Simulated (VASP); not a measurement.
# LiF in VASP: relaxation of the atoms with PBE+D3(BJ)

Aim: the relaxation of the atoms of LiF with PBE+D3(BJ).

Program: VASP 6.6.1. These are calculated values, not measurements. Logs are shortened: lines on timing, memory, paths and dates and some standing lists are left out, and cuts for length are marked.

**1. Starting point**

The cell holds a slab with vacuum, 12 atoms: a = 2.817 Å, b = 2.817 Å, c = 23.961 Å, α = 90.00°, β = 90.00°, γ = 90.00°.

The cell was built by a generator and needn't be a form met in nature.

**2. Relaxation of the atoms, PBE+D3(BJ)**

The input, INCAR:

```
PREC = Accurate ; ENCUT = 520
EDIFF = 1E-6 ; ISMEAR = 0
SIGMA = 0.03 ; LREAL = F
LASPH = T ; NELM = 120
ALGO = Normal ; ISIF = 2
LWAVE = F ; LCHARG = F
LDIPOL = T ; IDIPOL = 3
DIPOL = 0.5 0.5 0.500 ; GGA = PE
IVDW = 12 ; IBRION = 2
NSW = 90 ; EDIFFG = -0.01
KPAR = 4
```

The input, KPOINTS:

```
regular mesh
0
Gamma
  9 9 1
```

The input, POSCAR:

```
LiF
1.0
    2.8172973000      0.0000000000      0.0000000000
    0.0000000000      2.8172973000      0.0000000000
    0.0000000000      0.0000000000     23.9606500000
Li F
6 6
Direct
    0.0000000000      0.0000000000      0.2921456600
    0.5000000000      0.5000000000      0.3752874000
    0.0000000000      0.0000000000      0.4584291300
    0.5000000000      0.5000000000      0.5415708700
    0.0000000000      0.0000000000      0.6247126000
    0.5000000000      0.5000000000      0.7078543400
    0.5000000000      0.5000000000      0.2921456600
    0.0000000000      0.0000000000      0.3752874000
    0.5000000000      0.5000000000      0.4584291300
    0.0000000000      0.0000000000      0.5415708700
    0.5000000000      0.5000000000      0.6247126000
    0.0000000000      0.0000000000      0.7078543400
```

Potentials or basis: VASP PAW PBE potentials, release 64 (Li_sv, F).

Command:

```console
$ cat potpaw_PBE.64/Li_sv/POTCAR potpaw_PBE.64/F/POTCAR > POTCAR
$ mpirun -np 4 vasp_std > vasp.out
```

OUTCAR:

```text
PREC = Accurate
   ENCUT = 520
   EDIFF = 1E-6
   ISMEAR = 0
   LREAL = F
   LASPH = T
   NELM = 120
   ISIF = 2
   GGA = PE
   IVDW = 12
   IBRION = 2
   NSW = 90
   EDIFFG = -0.01
 IVDW          = 12

 ion  position               nearest neighbor table
   1  0.000  0.000  0.292-   7 1.99   7 1.99   7 1.99   7 1.99   8 1.99
   2  0.500  0.500  0.375-   9 1.99   8 1.99   8 1.99   8 1.99   8 1.99   7 1.99
   3  0.000  0.000  0.458-   8 1.99   9 1.99   9 1.99   9 1.99   9 1.99  10 1.99
   4  0.500  0.500  0.542-  11 1.99  10 1.99  10 1.99  10 1.99  10 1.99   9 1.99
   5  0.000  0.000  0.625-  10 1.99  11 1.99  11 1.99  11 1.99  11 1.99  12 1.99
   6  0.500  0.500  0.708-  12 1.99  12 1.99  12 1.99  12 1.99  11 1.99
   7  0.500  0.500  0.292-   1 1.99   1 1.99   1 1.99   1 1.99   2 1.99
   8  0.000  0.000  0.375-   3 1.99   2 1.99   2 1.99   2 1.99   2 1.99   1 1.99
   9  0.500  0.500  0.458-   2 1.99   3 1.99   3 1.99   3 1.99   3 1.99   4 1.99
  10  0.000  0.000  0.542-   5 1.99   4 1.99   4 1.99   4 1.99   4 1.99   3 1.99
  11  0.500  0.500  0.625-   4 1.99   5 1.99   5 1.99   5 1.99   5 1.99   6 1.99
  12  0.000  0.000  0.708-   6 1.99   6 1.99   6 1.99   6 1.99   5 1.99

  LATTYP: Found a simple tetragonal cell.
 ALAT       =     2.8172973000
 C/A-ratio  =     8.5048354677

  Lattice vectors:

 A1 = (   2.8172973000,   0.0000000000,   0.0000000000)
 A2 = (   0.0000000000,   2.8172973000,   0.0000000000)
 A3 = (   0.0000000000,   0.0000000000,  23.9606500000)

Analysis of symmetry for initial positions (statically):
=====================================================================
 Subroutine PRICEL returns:
 Original cell was already a primitive cell.

 Routine SETGRP: Setting up the symmetry group for a
 simple tetragonal supercell.

 Subroutine GETGRP returns: Found 16 space group operations
 (whereof  8 operations were pure point group operations)
 out of a pool of 16 trial point group operations.

The static configuration has the point symmetry C_4v.
 The point group associated with its full space group is D_4h.

Analysis of symmetry for dynamics (positions and initial velocities):
=====================================================================
 Subroutine PRICEL returns:
 Original cell was already a primitive cell.

 Routine SETGRP: Setting up the symmetry group for a
 simple tetragonal supercell.

 Subroutine GETGRP returns: Found 16 space group operations
 (whereof  8 operations were pure point group operations)
 out of a pool of 16 trial point group operations.

The dynamic configuration has the point symmetry C_4v.
 The point group associated with its full space group is D_4h.

 Subroutine INISYM returns: Found 16 space group operations
 (whereof  8 operations are pure point group operations),
 and found     1 'primitive' translations

[... 135 lines left out ...]
 conjugate gradient relaxation of ions
 non-spin polarized calculation
 Gauss-broadening in eV      SIGMA  =   0.03
  energy-cutoff  :      520.00
  volume of cell :      190.18
 maximum number of plane-waves:      5185
 NGX is ok and might be reduce to    24
   NGX = 11   NGY = 11   NGZ = 89

--------------------------------------- Ionic step        1  -------------------------------------------

 number of electron      60.0000050 magnetization

 Free energy of the ion-electron system (eV)
  ---------------------------------------------------
  ext. energy  EPLUGINS =         0.00000000
  ---------------------------------------------------
  free energy    TOTEN  =       -57.49622381 eV

  energy without entropy =      -57.49622381  energy(sigma->0) =      -57.49622381

------------------------ aborting loop because EDIFF is reached ----------------------------------------

 Edisp (eV)   -1.83098

 E8    (eV) :    -0.6878
[... 135 lines left out ...]
  FREE ENERGIE OF THE ION-ELECTRON SYSTEM (eV)
  ---------------------------------------------------
  free  energy   TOTEN  =       -59.3535111832 eV

  energy  without entropy=      -59.3535111832  energy(sigma->0) =      -59.35351118

[... ionic steps 4 to 11 ...]

--------------------------------------- Ionic step       12  -------------------------------------------

 number of electron      60.0000050 magnetization

------------------------ aborting loop because EDIFF is reached ----------------------------------------
[... 89 lines left out ...]
  FREE ENERGIE OF THE ION-ELECTRON SYSTEM (eV)
  ---------------------------------------------------
  free  energy   TOTEN  =       -59.3569435534 eV

  energy  without entropy=      -59.3569435534  energy(sigma->0) =      -59.35694355

 dipolmoment           0.000000      0.000000     -0.000000 electrons x Angstroem

--------------------------------------- Ionic step       14  -------------------------------------------

 number of electron      60.0000068 magnetization

 dipolmoment           0.000000      0.000000      0.000000 electrons x Angstroem

 Free energy of the ion-electron system (eV)
  ---------------------------------------------------
  ext. energy  EPLUGINS =         0.00000000
  ---------------------------------------------------
  free energy    TOTEN  =       -57.53895876 eV

  energy without entropy =      -57.53895876  energy(sigma->0) =      -57.53895876

 E-fermi :  -3.9155     XC(G=0):  -5.5856

 val. band max:       -4.1746268907   @ k =   0.4444   0.0000   0.0000
 cond. band min:       2.7305990359   @ k =   0.0000   0.0000   0.0000
 fundamental gap:      6.9052259266
 Fermi energy:        -3.9154915010

 k-point     1 :       0.0000    0.0000    0.0000
  band No.  band energies     occupation
      1     -45.2950      2.00000
      2     -45.2921      2.00000
      3     -45.2723      2.00000
      4     -45.2517      2.00000
      5     -45.2325      2.00000
      6     -45.2157      2.00000
[... 589 lines left out ...]
     36      10.6631      0.00000
     37      10.6800      0.00000

------------------------ aborting loop because EDIFF is reached ----------------------------------------

 vacuum level on the upper side and lower side of the slab       (xc-potential included)        -0.137        -0.137

 Edisp (eV)   -1.81843

 E8    (eV) :    -0.6833

  FORCE on cell =-STRESS in cart. coord.  units (eV):
  Direction    XX          YY          ZZ          XY          YZ          ZX
  --------------------------------------------------------------------------------------
  -------------------------------------------------------------------------------------
  Total      -1.14513    -1.14513    -0.34350     0.00000     0.00000     0.00000
  in kB      -9.64719    -9.64719    -2.89381     0.00000     0.00000     0.00000
  external pressure =       -7.40 kB  Pullay stress =        0.00 kB
[... 27 lines left out ...]
  FREE ENERGIE OF THE ION-ELECTRON SYSTEM (eV)
  ---------------------------------------------------
  free  energy   TOTEN  =       -59.3573912576 eV

  energy  without entropy=      -59.3573912576  energy(sigma->0) =      -59.35739126

 reached required accuracy - stopping structural energy minimisation

 vacuum level on the upper side and lower side of the slab         3.417         3.417
```

OSZICAR:

```text
N       E                     dE             d eps       ncg     rms          rms(c)
DAV:   1     0.648824088867E+03    0.64882E+03   -0.31031E+04  1190   0.168E+03
DAV:   2     0.982243463172E+01   -0.63900E+03   -0.61821E+03  1296   0.469E+02
DAV:   3    -0.482924491787E+02   -0.58115E+02   -0.57922E+02  1376   0.140E+02
DAV:   4    -0.603811793871E+02   -0.12089E+02   -0.12030E+02  2172   0.392E+01
[... 160 lines left out ...]
DAV:  11    -0.575389508899E+02   -0.48670E-05   -0.46353E-07   948   0.981E-03    0.469E-04
DAV:  12    -0.575389531761E+02   -0.22862E-05   -0.40021E-07   972   0.388E-03    0.472E-04
DAV:  13    -0.575389566587E+02   -0.34826E-05   -0.29033E-07   890   0.500E-03    0.809E-04
DAV:  14    -0.575389578359E+02   -0.11772E-05   -0.70124E-08   938   0.233E-03    0.552E-04
DAV:  15    -0.575389587551E+02   -0.91918E-06   -0.93080E-08   865   0.278E-03
  14 F= -.59357391E+02 E0= -.59357391E+02  d E =-.802891E-03
```

Wall time 4.8 min (4 MPI ranks of Intel Xeon Platinum 8559C (Emerald Rapids), shared host); peak memory 0.37 GiB.

Results:

```
Free energy                  : -59.3574 eV
Energy gained by relaxing    : 2.5 meV/atom
Ionic steps                  : 14
Largest force after relaxing : 0.008 eV/Å
Band gap on the k mesh       : 6.91 eV, indirect (least direct gap 7.06 eV)
Dispersion energy per atom   : -0.152 eV
```

Forces in eV/Å, atoms in the order of the input:
```
Li   0.000  0.000  0.003
Li   0.000  0.000 -0.008
Li   0.000  0.000 -0.002
Li   0.000  0.000  0.002
Li   0.000  0.000  0.008
Li   0.000  0.000 -0.003
F    0.000  0.000  0.004
F    0.000  0.000 -0.002
F    0.000  0.000 -0.004
F    0.000  0.000  0.004
F    0.000  0.000  0.002
F    0.000  0.000 -0.004
```

The path:
```
step  energy change (eV)  largest force (eV/Å)  pressure (GPa)
   1              0.0000                0.4133           -0.33
   2             -0.0195                0.2246           -0.37
   3             -0.0263                0.0722           -0.42
   4             -0.0272                0.0331           -0.43
   5             -0.0274                0.0284           -0.44
   6             -0.0276                0.0266           -0.45
   7             -0.0281                0.0235           -0.49
   8             -0.0281                0.0765           -0.55
   9             -0.0283                0.0482           -0.52
  10             -0.0285                0.0448           -0.53
  11             -0.0290                0.0354           -0.57
  12             -0.0294                0.0550           -0.64
  13             -0.0297                0.0411           -0.67
  14             -0.0302                0.0080           -0.74
```

Final structure:
```cif
data_structure
_symmetry_space_group_name_H-M 'P 1'
_symmetry_Int_Tables_number 1
_cell_length_a 2.8173
_cell_length_b 2.8173
_cell_length_c 23.9607
_cell_angle_alpha 90.000
_cell_angle_beta 90.000
_cell_angle_gamma 90.000
_cell_volume 190.18
loop_
_atom_site_label
_atom_site_type_symbol
_atom_site_fract_x
_atom_site_fract_y
_atom_site_fract_z
_atom_site_occupancy
Li1 Li 0.00000 0.00000 0.29134 1
Li2 Li 0.50000 0.50000 0.37389 1
Li3 Li 0.00000 0.00000 0.45815 1
Li4 Li 0.50000 0.50000 0.54185 1
Li5 Li 0.00000 0.00000 0.62611 1
Li6 Li 0.50000 0.50000 0.70866 1
F1 F 0.50000 0.50000 0.28833 1
F2 F 0.00000 0.00000 0.37418 1
F3 F 0.50000 0.50000 0.45806 1
F4 F 0.00000 0.00000 0.54194 1
F5 F 0.50000 0.50000 0.62582 1
F6 F 0.00000 0.00000 0.71167 1
```

Caveat: the cutoff is under 1.25 times the usual one of these potentials, so pressure, stress and relaxed cells hold a basis-set (Pulay) error. PBE gaps usually lie below the measured ones, often by a third to a half.
